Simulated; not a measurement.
input.yaml

```yaml
crystal:
  lattice:
    - [3.8450890597, 0.0, 0.0]
    - [-1.9225445299, 3.3299448055, 0.0]
    - [0.0, 0.0, 4.980172011]
  atoms:
    - { symbol: Se, position: [0.2543546525, 1.0, 0.3333333333] }
    - { symbol: Se, position: [1.0, 0.2543546525, 0.6666666667] }
    - { symbol: Se, position: [0.7456453475, 0.7456453475, 1.0] }
hamiltonian:
  xc: lda
  pseudopotentials:
    kind: paw
    paw:
      Se: "pseudopotentials/Se.paw"
basis:
  ecutwfc: 420
  fft_grid_basis: typed
kpoints:
  mp_grid: { grid: [9, 9, 6], shift: [0, 0, 0] }
magnetization:
  spin_polarized: false
scf:
  occupations: { method: fermi_dirac, width: 0.05 }
output:
  stress: true
```

Terminal output

```
Warning: the record states the generating functional pbe (its physics header spells it `PBE`), which answers neither for hamiltonian.xc's functional nor for the lda family's — results may be inconsistent (PPs are generated against a specific XC)
Engine: dft, x86_64-unknown-linux-gnu
Pseudopotentials: kind: paw
Pseudopotential: Se, paw, valence charge 16, recommended cutoff 420 eV (normal) 
Functional definition: SPW92
  exchange = slater_x
  correlation = pw_c
Crystal: 3 atoms, lattice volume = 63.766 Å³
Basis set: ecut = 420 eV, 1241 PW (Γ)
Bands: 28, of which v1, the nominal top of the filled ones, is band 24 counted from 1 (23 counted from 0)
Symmetry: 6 space group operations
Space group: P3121 (ITA 152), of the structure as read, at distance tolerance 4.0e-5 Å
k-points: 62 of 486 (time reversal used)
Non-local potential: Se, projectors of the file, l = 0: 2, l = 1: 2, l = 2: 3, l = 3: 1
PAW form: soft (Blöchl's): semilocal exchange-correlation on the pseudo side does not see the compensation charge
PAW frozen core: Se, regenerated for the run's functional, and the local potential with it (the file was generated under x = pbe(κ = 0.804, μ = 0.2195149727645171), c = pbe(β = 0.06672455060314922))
PAW one-centre angular grid: Se, 590 points (default); XC on 64 Gauss nodes
Initial density: superposition of atomic densities (neutral atoms: chi_scale 0, normalization atom), corrected by the library's trained network
Initial wavefunctions: pseudopotential atomic-orbital guess
Functional: x = slater, c = lda
SCF iter   1: F=—  HF=-16149.662312 eV  |F-HF|=—  |Δ(HF+E_count)|=         —  Δρ=5.82e-3  dr2=1.06e-2  ethr=1.77e-3  ⟨swp⟩=6.0  Hψ=7845  notcnv=0
SCF iter   2: F=—  HF=-16149.659359 eV  |F-HF|=—  |Δ(HF+E_count)|=   2.95e-3  Δρ=3.17e-3  dr2=3.46e-3  ethr=2.20e-5  ⟨swp⟩=1.0  Hψ=2243  notcnv=0
SCF iter   3: F=—  HF=-16149.658236 eV  |F-HF|=—  |Δ(HF+E_count)|=   1.12e-3  Δρ=2.62e-4  dr2=2.50e-5  ethr=7.21e-6  ⟨swp⟩=2.0  Hψ=2294  notcnv=0
SCF iter   4: F=—  HF=-16149.658232 eV  |F-HF|=—  |Δ(HF+E_count)|=   3.52e-6  Δρ=4.75e-5  dr2=1.39e-6  ethr=5.21e-8  ⟨swp⟩=2.0  Hψ=3189  notcnv=0
SCF iter   5: F=—  HF=-16149.658232 eV  |F-HF|=—  |Δ(HF+E_count)|=   1.93e-7  Δρ=1.86e-5  dr2=1.93e-7  ethr=2.90e-9  ⟨swp⟩=2.0  Hψ=3226  notcnv=0
SCF iter   6: F=-16149.658232 eV  HF=-16149.658232 eV  |F-HF|=1.09e-8  |Δ(HF+E_count)|=   3.33e-7  Δρ=7.37e-6  dr2=3.84e-8  ethr=2.08e-10  ⟨swp⟩=5.3  Hψ=7554  notcnv=0
SCF 1 converged in 6 iterations: F = -16149.658232 eV  dr2 = 3.84e-8
SCF converged after 6 iterations
Free energy (F): -16149.658232 eV
Harris-Foulkes:  -16149.658232 eV  (|F-HF|=1.09e-8)
Internal energy: -16149.658027 eV  (E = F + TS)
E sigma→0 (E₀):  -16149.658130 eV
Entropy (-TS):   -0.000205 eV (-0.068 meV/atom)
Fermi energy:    10.739212 eV
--- Per-component energies (eV) ---
  E_band       = -1084.861004
  E_kinetic    = 358.925933
  E_local      = -6753.233554  (includes V_loc(G=0)·N_el)
  E_nonlocal   = -1763.167177
  E_hartree    = 3366.676845
  E_xc         = -312.465768
  E_vxc        = -297.522587  (∫ρ·V_xc dr)
  E_paw        = -5482.603738  (= ΣΔE_a)
  E_vpaw       = 636.779959  (= ΣTr[D̂ρ^β])
  E_aug_tail   = -0.001843  (compensation charges beyond the density's cutoff)
  E_ewald      = -5570.440811
  E_core_change = 6.652087  (= ΣΔE_core)
  E_smearing   = -0.000205  (= −TS)
  E_closure    = -0.000000  (closes the sum)
  Σ components = -16149.658232   (vs F -16149.658232, Δ=0.00e0)
--- Stress (GPa, compression-positive) ---
        6.302812       0.000000      -0.000000
       -0.000000       6.302812      -0.000000
       -0.000000      -0.000000       9.639735
  P = ⅓ Tr σ = 7.4151 GPa (74.151 kbar)
```

The run behind this (3 atoms in its input) took 8.6 s (wall time) on one thread (processor not recorded). The program was a development build.
